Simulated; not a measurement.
# Hf started in the widest void in monoclinic HfO2, 97 atoms, charge 0 (first site at 0.556, 0.282, 0.501 in fractions of the cell)

All numbers come from an electronic-structure code (PAW, plane waves, no spin–orbit coupling) at the single k point (¼, ¼, ¼) without its symmetry partners. The atoms were relaxed with PBEsol in a fixed cell; other functionals are single points on those atoms unless said otherwise. The valence top and gap of the host come from its small cell on a dense mesh, with the band extrema sought between the mesh points, lined up by the mean potential, PBEsol gap 3.97 eV, HSE06 gap 5.67 eV, r²SCAN gap 4.58 eV.

Relaxed structure:

```
Hf O
1.0
    10.19203    0.00000   -0.02812
     0.00000   10.35305    0.00000
    -1.73065    0.00000   10.39827
Hf O
33 64
Direct
  0.13999 0.02149 0.10580
  0.13861 0.02276 0.60347
  0.14002 0.52216 0.10534
  0.13442 0.52383 0.60625
  0.64110 0.01732 0.10051
  0.64482 0.02089 0.59867
  0.63996 0.52275 0.10250
  0.63871 0.52516 0.60489
  0.36438 0.27285 0.14502
  0.34169 0.27526 0.66672
  0.36258 0.77105 0.14724
  0.36230 0.77422 0.64603
  0.86839 0.27131 0.14092
  0.85529 0.26821 0.64324
  0.86263 0.77095 0.14605
  0.86129 0.77282 0.64563
  0.35622 0.48068 0.40165
  0.35969 0.48396 0.89965
  0.36199 0.97638 0.39539
  0.36075 0.97867 0.89765
  0.86210 0.47865 0.39678
  0.86082 0.47980 0.89438
  0.86625 0.97740 0.39385
  0.86086 0.97907 0.89490
  0.14492 0.23289 0.35678
  0.13223 0.23005 0.85912
  0.13952 0.72854 0.35457
  0.13825 0.73029 0.85414
  0.65923 0.22611 0.33340
  0.63637 0.22832 0.85526
  0.63860 0.72734 0.35415
  0.63822 0.73038 0.85296
  0.50170 0.25124 0.50094
  0.04343 0.17329 0.16882
  0.03632 0.17299 0.66934
  0.03634 0.66948 0.16962
  0.03460 0.67271 0.67058
  0.54054 0.16879 0.16284
  0.52107 0.15964 0.68187
  0.53590 0.66785 0.17070
  0.53702 0.67368 0.67064
  0.46556 0.42152 0.07898
  0.45697 0.42875 0.59263
  0.46504 0.91748 0.08012
  0.46820 0.91941 0.57669
  0.96596 0.42141 0.07883
  0.95341 0.42342 0.58153
  0.96364 0.92073 0.08075
  0.96784 0.91997 0.58100
  0.47922 0.34094 0.31880
  0.46023 0.33248 0.83743
  0.46398 0.82820 0.32950
  0.46489 0.83359 0.82952
  0.96425 0.32822 0.33074
  0.95717 0.32808 0.83122
  0.96623 0.82845 0.32958
  0.96463 0.83183 0.83055
  0.04738 0.07771 0.41847
  0.03485 0.07990 0.92134
  0.03298 0.58118 0.41906
  0.03719 0.58059 0.91951
  0.54350 0.07367 0.40821
  0.53509 0.07986 0.92144
  0.53261 0.58207 0.42342
  0.53571 0.58387 0.92005
  0.22637 0.37912 0.24455
  0.20973 0.38958 0.75209
  0.22390 0.87975 0.24123
  0.22425 0.88086 0.74033
  0.73207 0.38090 0.23507
  0.71699 0.37830 0.73849
  0.72370 0.87619 0.24015
  0.72583 0.88035 0.74059
  0.27639 0.12946 0.01183
  0.29434 0.13430 0.51056
  0.27642 0.63018 0.01095
  0.27288 0.63091 0.51053
  0.77661 0.13052 0.00432
  0.79282 0.12617 0.50001
  0.77723 0.63017 0.00890
  0.77582 0.63060 0.50889
  0.28332 0.12284 0.26161
  0.26853 0.12055 0.76513
  0.27520 0.62093 0.25977
  0.27713 0.62512 0.76006
  0.79098 0.11171 0.24792
  0.77461 0.12215 0.75586
  0.77652 0.62055 0.25981
  0.77693 0.62148 0.75896
  0.20861 0.37508 0.49968
  0.22410 0.37077 0.99582
  0.22504 0.87090 0.49122
  0.22357 0.87115 0.99131
  0.70617 0.36744 0.48961
  0.72436 0.37185 0.98838
  0.72783 0.87053 0.48966
  0.72437 0.87115 0.98931
```

Chemical potentials μ are those of reference phases of the elements at zero temperature by the same functional (the usual solids, diamond for C, grey Sn, and the molecules H2, N2, O2, F2, Cl2, Br2 and S8).

```tsv
functional	E(defect) − E(host) − Σ nμ + q·E_VBM (eV)	monopole (eV)	alignment (eV)	formation energy at E_F = VBM (eV)	moment (μB)	wall time, shared host
PBEsol	4.82	0.00	0.00	4.82	0 (no spin)	18 s on NVIDIA H100 (relaxation)
HSE06	6.17	0.00	0.00	6.17	0 (no spin)	71 s on NVIDIA H100
r²SCAN	5.73	0.00	0.00	5.73	0 (no spin)	6.6 s on NVIDIA H100
```

HSE06 one-electron levels near the gap (the ten most localised at most), from the host's valence top:

| level (eV) | spin | filling | atoms sharing it | element of the atom with most weight |
| --- | --- | --- | --- | --- |
| -0.27 | both | 2.00 | 29.9 | spread |
| -0.13 | both | 2.00 | 26.8 | O |
| -0.10 | both | 2.00 | 31.1 | spread |
| 3.86 | both | 2.00 | 6.6 | Hf |
| 4.23 | both | 2.00 | 8.8 | Hf |
| 5.77 | both | 0.00 | 35.8 | spread |

r²SCAN one-electron levels near the gap (the ten most localised at most), from the host's valence top:

```
level (eV)  spin  filling  atoms sharing it  element of the atom with most weight
     -0.25  both     2.00              31.5                                spread
     -0.12  both     2.00              24.9                                     O
     -0.09  both     2.00              28.9                                     O
      3.29  both     2.00               6.8                                    Hf
      3.61  both     2.00               9.1                                    Hf
      4.74  both     0.00              46.0                                spread
```

All elements are taken at their own reference at once; growth conditions shift these energies, within the limits that competing phases set.

One k point and a cell of this size can leave errors of several tenths of an eV in such numbers.
